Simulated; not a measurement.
**InGaP2: the band gap up the ladder of functionals**

The task here is to estimate one member of a computed series from the others.

Code: an electronic-structure code. PAW datasets, plane waves. No spin polarisation and no zero-point or thermal motion; the cell was built from a prototype and may be hypothetical.

### Starting point

The cell was relaxed beforehand with r2SCAN.

It is monoclinic, Cm (No. 8); conventional cell a = 13.289 Å, b = 4.004 Å, c = 6.978 Å, β = 99.8°, 22.87 Å³ an atom. Near Ga stand 4 P at 2.37–2.39 Å; near In stand 4 P at 2.53–2.55 Å; near Ga stand 4 P at 2.36–2.40 Å; near In stand 4 P at 2.53–2.56 Å; near P stand 2 Ga at 2.39 Å and 2 In at 2.55 Å.

The structure in full:

Space group Cm (No. 8). a = 13.289 Å, b = 4.004 Å, c = 6.978 Å, α = 90.00°, β = 99.81°, γ = 90.00°
```
atom  site  symmetry       x       y       z
  Ga    2a         m  0.0021  0.0000  0.0064
  In    2a         m  0.4978  0.0000  0.4947
  Ga    2a         m  0.2471  0.5000  0.2446
  In    2a         m  0.2528  0.0000  0.7565
   P    2a         m  0.4473  0.0000  0.8313
   P    2a         m  0.4280  0.5000  0.2923
   P    2a         m  0.1833  0.0000  0.0766
   P    2a         m  0.1917  0.5000  0.5477
```

Set-up of the first run:

input.yaml reads:

```yaml
crystal:
  lattice:
    - [6.6443521158, -2.0021291539, 0.0093234249]
    - [6.6443521158, 2.0021291539, 0.0093234249]
    - [-1.1984748339, 0.0, 6.8739780484]
  atoms:
    - { symbol: Ga, position: [-0.0020676019, -0.0020676019, -0.0063520608] }
    - { symbol: In, position: [0.5022488311, 0.5022488311, 0.5053257807] }
    - { symbol: Ga, position: [0.2528545177, 0.2528545177, 0.7554147856] }
    - { symbol: In, position: [0.7472073691, 0.7472073691, 0.2434594981] }
    - { symbol: P, position: [0.5527281812, 0.5527281812, 0.1687171672] }
    - { symbol: P, position: [0.0720258958, 0.0720258958, 0.7077412823] }
    - { symbol: P, position: [0.816700332, 0.816700332, 0.9234421492] }
    - { symbol: P, position: [0.3083024749, 0.3083024749, 0.4522513979] }
kpoints:
  mp_grid: { grid: [6, 6, 4] }
  band_path:
    path:
      - [[0.0, 0.0, 0.0], [-0.2733782145577, 0.2733782145577, -3.4432233904e-18]]
      - [[0.2733782145577, 0.7266217854423, 7.263953516295e-17], [0.5, 0.5, 7.263953516295e-17], [0.0, 0.0, 0.0], [0.5, 0.5, -0.5], [0.2657925741644, 0.7342074258356, -0.5]]
      - [[-0.2657925741644, 0.2657925741644, -0.5], [-5.705838838989e-20, 3.340529293625e-20, -0.5], [0.0, 0.0, 0.0]]
      - [[-9.782774928004e-18, 0.5, -0.5], [0.0, 0.0, 0.0], [-1.38745925584e-17, 0.5, 3.631976758148e-17]]
    npoints: 10
hamiltonian:
  xc: pbe
scf:
  occupations: { method: fermi_dirac, width: 0.02 }
  n_extra_bands: 6
output:
  forces: true
  stress: true
  eigenvalues: true
  write_density: true
  write_potential: true
  elf: true
  volumetric_format: npy
```

Started as:

```sh
> dft run input.yaml --threads 2 --pin off --max-ram 29491MiB --backend cpu --events-out ev --progress --plain --runs-dir out
```

Among the steps run: Band structure with PBE; Single point with r2SCAN; Single point with HSE06; PBE+SOC at the same geometry; PBE0 at the same geometry.

One of the session's tables, all rows but one given; the rest of the session is left out.

| level | gap (eV) |
| --- | --- |
| PBE | 1.00 |
| r2SCAN | 1.46 |
| HSE06 | 1.86 |
| PBE+SOC | ? |
| PBE0 | 2.51 |

**Question.** Estimate the row for PBE+SOC.

As computed: gap (eV): 0.99. In the column «gap (eV)» it is the lowest.

Meshes: PBE 6×6×4, r2SCAN 6×6×4, HSE06 4×4×2, PBE+SOC 6×6×4, PBE0 4×4×2

The gap runs from 0.99 eV (PBE+SOC) to 2.51 eV (PBE0). Against HSE06, PBE is short by 0.86 eV, at 54 % of it, and r2SCAN 79 %. PBE0 lies 0.64 eV above HSE06, which differs from it by screening the long-range exchange.

Limits of these values: Warnings in the runs' records: stress scf threshold loose, stress exchange threshold loose.

Run times: 5 timed runs behind this (inputs of 8 atoms) needed 32 to 85 s of wall time each (median 36 s), on 2 threads of AMD EPYC 7R13 (Zen 3), plus one NVIDIA H100 GPU for 3 of the runs. Among them: PBE band structure, 32 s on 2 threads; r2SCAN single point, 36 s on 2 threads; PBE0 single point, 78 s on one NVIDIA H100 GPU, with 2 threads; HSE06 single point, 85 s on one NVIDIA H100 GPU, with 2 threads. The times give a sense of scale, and aren't a controlled comparison. The hosts were shared with other jobs. The program was a development build.
